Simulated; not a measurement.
Input and output of a band-structure calculation on an ordered 4-atom cell of ZnCdSe2 on the wurtzite lattice (P3m1) (a plane-wave code, PBE). Cell and atoms come from a relaxation with r2SCAN.

The input:
```yaml
crystal:
  lattice:
    - [4.1543431664, 0.0, 0.0]
    - [-2.0771715832, 3.5977667182, 0.0]
    - [0.0, 0.0, 6.8821838213]
  atoms:
    - { symbol: Zn, position: [0.3333333333, 0.6666666667, -0.0011288016] }
    - { symbol: Cd, position: [0.6666666667, 0.3333333333, 0.5058625955] }
    - { symbol: Se, position: [0.3333333333, 0.6666666667, 0.3549225747] }
    - { symbol: Se, position: [0.6666666667, 0.3333333333, 0.8903436314] }
kpoints:
  mp_grid: { grid: [12, 12, 4] }
  band_path:
    path:
      - [[0.0, 0.0, 0.0], [0.5, -4.910923824232e-18, 7.554524831302e-19], [0.3333333333333, 0.3333333333333, 1.74464277799e-18], [0.0, 0.0, 0.0], [-7.526537678082e-37, 2.767573710338e-35, 0.5], [0.5, -4.640212306914e-18, 0.5], [0.3333333333333, 0.3333333333333, 0.5], [-7.526537678082e-37, 2.767573710338e-35, 0.5]]
      - [[0.5, -4.640212306914e-18, 0.5], [0.5, -4.910923824232e-18, 7.554524831302e-19]]
      - [[0.3333333333333, 0.3333333333333, 0.5], [0.3333333333333, 0.3333333333333, 1.74464277799e-18]]
    npoints: 10
hamiltonian:
  xc: pbe
scf:
  occupations: { method: fermi_dirac, width: 0.02 }
  n_extra_bands: 5
output:
  forces: true
  stress: true
  eigenvalues: true
  write_density: true
  write_potential: true
  elf: true
  volumetric_format: npy
```

Run as `dft run input.yaml --threads 2 --pin off --max-ram 2211MiB --backend cpu --events-out ev --progress --plain --runs-dir out`.

**Question.** It ran on 2 threads of Arm Neoverse N1, with other jobs on the host. About how long did it take, and how much host memory at the peak?

**Answer.** About 42 s, with a peak of 0.55 GiB.

What the program printed (shortened):
```
Functional definition: PBE
Crystal: 4 atoms, lattice volume = 102.864 Å³
Basis set: ecut = 420 eV, 1985 PW (Γ)
Bands: 37, of which v1, the nominal top of the filled ones, is band 32 counted from 1 (31 counted from 0)
Symmetry: 6 space group operations
Space group: P3m1 (ITA 156)
k-points: 69 of 576 (time reversal used)
NSCF: frozen V_eff on 93 k-points
SCF converged after 7 iterations
Free energy (F): -22514.204835 eV
Fermi energy:    7.485315 eV
--- Forces (eV/Å), atoms counted from 1 ---
  atom   1  Zn      0.00000      0.00000    -0.03514
  atom   2  Cd      0.00000      0.00000      0.02552
  atom   3  Se      0.00000      0.00000      0.02567
  atom   4  Se      0.00000      0.00000    -0.01601
--- Stress (GPa, compression-positive) ---
        1.713953       0.000000       0.000000
        0.000000       1.713953       0.000000
        0.000000       0.000000       1.797638
  P = ⅓ Tr σ = 1.7418 GPa (17.418 kbar)
```

Levels along the path, in eV from the valence top (v1 is the last filled band, c1 the first empty one):

| point | distance (1/Å) | v3 | v2 | v1 | c1 | c2 |
| --- | --- | --- | --- | --- | --- | --- |
| Γ | 0.00 | -0.25 | 0.00 | 0.00 | 0.72 | 2.31 |
| · | 0.44 | -1.59 | -0.68 | -0.39 | 2.62 | 3.45 |
| M | 0.87 | -2.09 | -1.61 | -0.77 | 2.96 | 3.41 |
| · | 1.13 | -2.48 | -1.73 | -1.35 | 3.95 | 4.13 |
| K | 1.38 | -2.20 | -2.11 | -1.84 | 3.90 | 4.82 |
| · | 1.88 | -1.92 | -0.83 | -0.73 | 3.10 | 4.14 |
| Γ | 2.39 | -0.25 | 0.00 | 0.00 | 0.72 | 2.31 |
| · | 2.61 | -0.88 | -0.11 | -0.11 | 1.67 | 2.51 |
| A | 2.84 | -0.76 | -0.25 | -0.25 | 2.07 | 2.89 |
| · | 3.28 | -1.42 | -1.31 | -0.76 | 3.09 | 3.60 |
| L | 3.72 | -1.69 | -1.50 | -1.21 | 2.61 | 2.92 |
| · | 3.97 | -1.97 | -1.48 | -1.27 | 3.20 | 3.39 |
| H | 4.22 | -2.45 | -1.40 | -1.24 | 3.50 | 3.70 |
| · | 4.72 | -1.64 | -1.40 | -1.15 | 3.48 | 3.87 |
| A | 5.23 | -0.76 | -0.25 | -0.25 | 2.07 | 2.89 |
| L | 5.23 | -1.69 | -1.50 | -1.21 | 2.61 | 2.92 |
| · | 5.41 | -1.91 | -1.34 | -1.02 | 2.54 | 3.21 |
| · | 5.64 | -2.08 | -1.59 | -0.78 | 2.94 | 3.39 |
| M | 5.68 | -2.09 | -1.61 | -0.77 | 2.96 | 3.41 |
| H | 5.68 | -2.45 | -1.40 | -1.24 | 3.50 | 3.70 |
| · | 5.82 | -2.28 | -1.55 | -1.44 | 3.77 | 3.96 |
| · | 6.05 | -2.10 | -2.04 | -1.88 | 3.99 | 4.69 |
| K | 6.14 | -2.20 | -2.11 | -1.84 | 3.90 | 4.82 |

Planar averages along the third cell vector, from rho_z.tsv and v_z.tsv (valence density with its augmentation; electrostatic potential energy of an electron, of which only differences have a meaning):
```
z (Å)  ρ (e/Å³)  v_es (eV)
 0.00     1.227       0.97
 0.29     0.602       3.88
 0.43     0.328       5.36
 0.72     0.127       8.35
 0.86     0.095       9.62
 1.15     0.082      10.71
 1.29     0.092      10.73
 1.58     0.141       9.49
 1.72     0.187       8.32
 2.01     0.453       6.63
 2.15     0.770       6.10
 2.44     1.375       4.98
 2.58     1.251       4.10
 2.87     0.795       2.20
 3.01     0.860       1.68
 3.30     1.340       2.21
 3.44     1.469       2.86
 3.73     1.129       4.12
 3.87     0.787       4.94
 4.16     0.265       7.00
 4.30     0.149       8.19
 4.59     0.076      10.08
 4.73     0.072      10.50
 5.02     0.093      10.48
 5.16     0.118       9.89
 5.45     0.211       7.56
 5.59     0.322       6.56
 5.88     0.902       5.19
 6.02     1.275       4.31
 6.31     1.211       1.94
 6.45     0.968       0.92
 6.74     1.146       0.21
```

With PBE the gap is 0.72 eV and direct, at Γ. With the atoms held, the mean pressure is +1.74 GPa (compression positive). The largest force is 0.04 eV/Å.

Simulation only: spin-unpolarised, and no claim that this is the phase found in nature.

Spin-orbit coupling is left out.
